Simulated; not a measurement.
**HfTiO4: the band gap up the ladder of functionals**

One table from this session's results is given with a row withheld; the runs are named, their logs left out.

Code: an electronic-structure code. PAW datasets, plane waves. No spin polarisation. The prototype was imposed, so other structures may be more stable.

## The cell

The cell was relaxed beforehand with r2SCAN.

Space group P-42_1m (No. 113), tetragonal; conventional cell a = 4.718 Å, c = 6.183 Å, 11.47 Å³ an atom. Around Ti lie 6 O at 1.95–2.01 Å; around O lie 2 Ti at 1.95–2.01 Å and 1 Hf at 2.08 Å; around Hf lie 6 O at 2.07–2.08 Å; around O lie 1 Ti at 1.97 Å and 2 Hf at 2.07–2.08 Å.

Coordinates:

```
CELL_PARAMETERS angstrom
4.71758 0.00000 0.00000
0.00000 4.71758 0.00000
0.00000 0.00000 6.18323
ATOMIC_POSITIONS crystal
Ti 0.00000 0.50000 0.11845
Ti 0.50000 0.00000 0.88155
O 0.69896 0.80104 0.11172
O 0.30104 0.19896 0.11172
O 0.80104 0.30104 0.88828
O 0.19896 0.69896 0.88828
Hf 0.00000 0.50000 0.62854
Hf 0.50000 0.00000 0.37146
O 0.69052 0.80948 0.63744
O 0.30948 0.19052 0.63744
O 0.80948 0.30948 0.36256
O 0.19052 0.69052 0.36256
```

Set-up of the first run:

input.yaml

```yaml
crystal:
  lattice:
    - [4.7175847821, 0.0, 0.0]
    - [0.0, 4.7175847821, 0.0]
    - [0.0, 0.0, 6.1832333711]
  atoms:
    - { symbol: Ti, position: [0.0, 0.5, 0.118449159] }
    - { symbol: Ti, position: [0.5, 0.0, 0.881550841] }
    - { symbol: O, position: [0.6989565238, 0.8010434762, 0.1117232705] }
    - { symbol: O, position: [0.3010434762, 0.1989565238, 0.1117232705] }
    - { symbol: O, position: [0.8010434762, 0.3010434762, 0.8882767295] }
    - { symbol: O, position: [0.1989565238, 0.6989565238, 0.8882767295] }
    - { symbol: Hf, position: [0.0, 0.5, 0.6285434088] }
    - { symbol: Hf, position: [0.5, 0.0, 0.3714565912] }
    - { symbol: O, position: [0.6905205228, 0.8094794772, 0.6374431344] }
    - { symbol: O, position: [0.3094794772, 0.1905205228, 0.6374431344] }
    - { symbol: O, position: [0.8094794772, 0.3094794772, 0.3625568656] }
    - { symbol: O, position: [0.1905205228, 0.6905205228, 0.3625568656] }
kpoints:
  mp_grid: { grid: [6, 6, 4] }
  band_path:
    path:
      - [[0.0, 0.0, 0.0], [-8.267066461798e-52, 0.5, 1.221262951593e-35], [0.5, 0.5, 1.221262951593e-35], [0.0, 0.0, 0.0], [7.217390180109e-87, -8.501738522841e-53, 0.5], [-8.267066461798e-52, 0.5, 0.5], [0.5, 0.5, 0.5], [7.217390180109e-87, -8.501738522841e-53, 0.5]]
      - [[-8.267066461798e-52, 0.5, 1.221262951593e-35], [-8.267066461798e-52, 0.5, 0.5]]
      - [[0.5, 0.5, 1.221262951593e-35], [0.5, 0.5, 0.5]]
    npoints: 10
hamiltonian:
  xc: pbe
scf:
  occupations: { method: fermi_dirac, width: 0.02 }
  n_extra_bands: 7
output:
  forces: true
  stress: true
  eigenvalues: true
```

Steps of the session up to this table: Band structure with PBE; r2SCAN; Single point with HSE06; PBE+SOC at the same geometry; PBE0 at the same geometry.

One table of the session follows, with a row left open; its other results are not shown here.

| level | gap (eV) |
| --- | --- |
| PBE | 2.37 |
| r2SCAN | 2.72 |
| HSE06 | ? |
| PBE+SOC | 2.37 |
| PBE0 | 4.70 |

**Question.** Estimate the row for HSE06.

As computed: gap (eV): 3.94. In the column «gap (eV)» it lies between r2SCAN (2.72) and PBE0 (4.70).

Meshes: PBE 6×6×4, r2SCAN 6×6×4, HSE06 4×4×2, PBE+SOC 6×6×4, PBE0 4×4×2

In words: The gap runs from 2.37 eV (PBE) to 4.70 eV (PBE0). Against HSE06, PBE is short by 1.57 eV, at 60 % of it, and r2SCAN 69 %. PBE0 lies 0.76 eV above HSE06, which differs from it by screening the long-range exchange.

Caveats from the session: Warnings in the runs' records: stress exchange threshold loose, stress scf threshold loose.

Cost: 5 timed runs behind this (inputs of 12 atoms) took 9 to 54 s of wall time each (median 10 s), on one NVIDIA H100 GPU, with 2 threads of AMD EPYC 7R13 (Zen 3). Of these: r2SCAN single point, 9 s; PBE band structure, 10 s; HSE06 single point, 48 s; PBE0 single point, 54 s. Each time covers all that its run computed. The hosts were shared with other jobs. The program was a development build.
